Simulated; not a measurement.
## Lattice dynamics at Γ of Ba3MgF8 (fluorite sites, Cmmm)

Perturbation theory with PBEsol on the PBEsol cell, ground state and force constants on a 4×4×4 mesh. Note: simulated data, non-magnetic, for a generated structure that need not be the stable one.

The symmetry is Cmmm (No. 65, orthorhombic); a = 8.060 Å, b = 11.730 Å, c = 4.306 Å in the conventional setting, 16.96 Å³ an atom. Ba is surrounded by 8 F at 2.53–2.70 Å; F is surrounded by 1 Mg at 2.16 Å and 1 F at 2.68 Å and 3 Ba at 2.69–2.70 Å; Ba is surrounded by 8 F at 2.57–2.69 Å; F is surrounded by 2 Mg at 2.52 Å and 2 Ba at 2.59 Å and 1 F at 2.61 Å; F is surrounded by 4 Ba at 2.53–2.57 Å; Mg is surrounded by 8 F at 2.16–2.52 Å.

```xyz
12
Lattice="4.0302 -5.8650 0.0000 4.0302 5.8650 0.0000 0.0000 0.0000 4.3057" Properties=species:S:1:pos:R:3 pbc="T T T"
Ba    2.0151    2.9325    0.0000
F     1.6970   -1.3388    2.1529
F     1.6970    1.3388    2.1529
Ba    4.0302    0.0000    2.1529
F     4.0302   -4.5599    0.0000
F     4.0302   -1.4020    0.0000
Mg    0.0000    0.0000    2.1529
F     4.0302    1.4020    0.0000
F     4.0302    4.5599    0.0000
Ba    2.0151   -2.9325    0.0000
F     6.3633   -1.3388    2.1529
F     6.3633    1.3388    2.1529
```

Optical modes without the longitudinal term (negative means imaginary):

| ω (cm⁻¹) | degeneracy | IR intensity, summed over the level ((D/Å)²/amu) |
| --- | --- | --- |
| -199 | 1 | 8.06 |
| -79 | 1 | 0.00 |
| -25 | 1 | 0.72 |
| 60 | 1 | 0.04 |
| 63 | 1 | 0.00 |
| 74 | 1 | 0.03 |
| 84 | 1 | 0.00 |
| 108 | 1 | 0.32 |
| 132 | 1 | 5.42 |
| 143 | 1 | 8.89 |
| 156 | 1 | 0.00 |
| 163 | 1 | 7.05 |
| 164 | 1 | 12.90 |
| 183 | 1 | 0.06 |
| 191 | 1 | 0.00 |
| 216 | 1 | 4.08 |
| 220 | 1 | 0.00 |
| 234 | 1 | 6.44 |
| 239 | 1 | 0.00 |
| 242 | 1 | 0.00 |
| 246 | 1 | 0.00 |
| 247 | 1 | 5.44 |
| 250 | 1 | 0.02 |
| 266 | 1 | 0.00 |
| 269 | 1 | 0.00 |
| 270 | 1 | 4.69 |
| 270 | 1 | 0.00 |
| 274 | 1 | 2.20 |
| 288 | 1 | 2.70 |
| 313 | 1 | 3.34 |
| 319 | 1 | 0.00 |
| 320 | 1 | 0.00 |
| 352 | 1 | 0.00 |

3 optical levels at Γ are imaginary (199i, 79i, 25i cm⁻¹, printed negative), so this structure is unstable at this level. Of the real levels 16 are infrared active, the strongest at 164 cm⁻¹.

The clamped-ion dielectric constant comes out as 2.44, 2.42 and 2.40 along x, y and z. Born charges, averaged over directions: Ba +2.61 to +2.65, F -1.35 to -1.23, Mg +2.28 e. The program notes that the ground state's band table doesn't vouch for all the bands that the response reads.

For comparison, on the r2SCAN cell the mean ε∞ is 2.27 with r2SCAN (ground state on 4×4×6; least gap 5.73 eV).

Spin-orbit coupling is left out.

Cost: 7 timed runs behind this took 22 to 93 s of wall time each (median 29 s), on one NVIDIA H100 GPU, with 2 threads of AMD EPYC 7R13 (Zen 3). Of these: r2SCAN single point (12 atoms), 22 s; r2SCAN relaxation (12 atoms), 24 s; PBEsol relaxation (12 atoms), 27 s; PBE band structure (12 atoms), 29 s; PBE relaxation (12 atoms), 35 s; PBEsol phonon run, 93 s. Each time covers all that its run computed. The hosts were shared, and the program was a development build.
